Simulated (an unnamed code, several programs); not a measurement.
In2PN as one 4-atom ordering (P-4m2) on the zincblende lattice, relaxed with PBE in the unnamed code (plane waves, PAW): the symmetry is P-4m2 (No. 115, tetragonal); conventional cell a = 3.896 Å, c = 5.491 Å, 20.83 Å³ an atom. Around N lie 4 In at 2.26 Å; around In lie 2 N at 2.26 Å and 2 P at 2.52 Å; around P lie 4 In at 2.52 Å. The cell was then scaled with its shape and fractional coordinates held, which makes it stiffer than a relaxed compression. All values are calculated for a non-magnetic cell, which may be hypothetical.

```tsv
V (Å³/atom)	E (meV/atom)
19.582	21.55
20.207	5.09
20.832	0.00
22.082	17.10
```

Problem. Pass a cubic E = c₀ + c₁u + c₂u² + c₃u³, with u = V − 20.676 Å³, through these points.

Solution. c₀ = 0.30, c₁ = -3.903, c₂ = 12.914, c₃ = -1.1657 (meV and Å³).

Problem. Where is the minimum, and what bulk modulus follows?

Solution. dE/du = 0 at u = +0.154, so V₀ = 20.83 Å³. B = V₀ d²E/dV² = 20.83 × (2c₂ + 6c₃u) = 20.83 × 24.748 = 516 meV/Å³, and 1 meV/Å³ is 0.16022 GPa: 83 GPa. A third-order Birch-Murnaghan fit to all five points gives 20.83 Å³ and 82 GPa.

Problem. Predict the energy and the pressure at the withheld volume, 21.457 Å³.

Solution. With u = +0.781: E ≈ 4.57 meV and P = −dE/dV ≈ -2.26 GPa. The run gives 4.54 meV and, from its stress, -2.25 GPa.

Run times: 5 of the runs behind this (PBE single point; inputs of 4 atoms) took 2.6 to 3.1 s of wall time each (median 3 s), on 2 threads of Arm Neoverse V1. Launch command: `dft run input.yaml --threads 2 --pin off --max-ram 2764MiB --backend cpu --events-out ev --progress --plain --runs-dir out`. The hosts were shared, and the unnamed code was a development build.
